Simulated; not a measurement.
## GaSb: a prediction, then the measurements

These are results of DFT PBE, scalar-relativistic, plane waves, PAW, not measurements.

Settings: cutoff 420 eV, Γ-centred mesh 12×12×12 on the computed 2-atom cell, Gaussian smearing of 0.10 eV; no spin polarisation.

Relaxed structure:

```cif
data_structure
_symmetry_space_group_name_H-M 'F-43m'
_symmetry_Int_Tables_number 216
_cell_length_a 6.2158
_cell_length_b 6.2158
_cell_length_c 6.2158
_cell_angle_alpha 90.000
_cell_angle_beta 90.000
_cell_angle_gamma 90.000
_cell_volume 240.16
loop_
_atom_site_label
_atom_site_type_symbol
_atom_site_symmetry_multiplicity
_atom_site_Wyckoff_symbol
_atom_site_fract_x
_atom_site_fract_y
_atom_site_fract_z
_atom_site_occupancy
Ga1 Ga 4 a 0.00000 0.00000 0.00000 1
Sb1 Sb 4 c 0.25000 0.25000 0.25000 1
```

```json
{
 "Space group": "F-43m (No. 216)",
 "Volume per atom": "30.02 Å³",
 "Formation energy from the elements' standard states (uncorrected)": "-0.166 eV/atom",
 "Kohn–Sham band gap": "zero, with almost no states at the Fermi level",
 "Density of states at the Fermi level": "0.0 states/eV per cell",
 "Orbital (Löwdin) character within 0.5 eV of the Fermi level": "Sb 5p 67 %, Ga 4p 24 %",
 "Bulk modulus": "45 GPa",
 "Its pressure derivative": "4.8",
 "Bader charge by site (e)": "Ga (1 in the cell) 0.32, Sb (1 in the cell) -0.32"
}
```

Spin-orbit coupling is left out, which matters for the bands of heavy elements.

**Against measurements.**

Measured lattice constant a of GaSb: 6.094 Å (300 K; a printed reference work (monograph)). This calculation gives 6.216 Å (+2.0 %). The calculation is for 0 K without zero-point motion. Measured bulk modulus of GaSb: 56 GPa (a printed reference work (monograph)). This calculation gives 45 GPa (-20.2 %). The calculation is for 0 K without zero-point motion.

The cell was reached from a generator's guess, though it ends in a space group that the part of the Crystallography Open Database at hand lists for this formula. Löwdin shares on free-atom orbitals overweight diffuse shells.

Wall-clock times with 2 atoms in the input, where recorded: PBE cell relaxation (2 runs), 6.6 to 19 s each; PBE single point, 23 s. They ran on one thread of Intel Xeon 6975P-C (Granite Rapids). Launch command: `dft run input.yaml --threads 1 --pin off --max-ram 2560MiB --backend cpu --events-out ev --progress --plain --runs-dir out`. Each time covers all that its run computed. The hosts were shared, so the times are rough. The program was a development build.
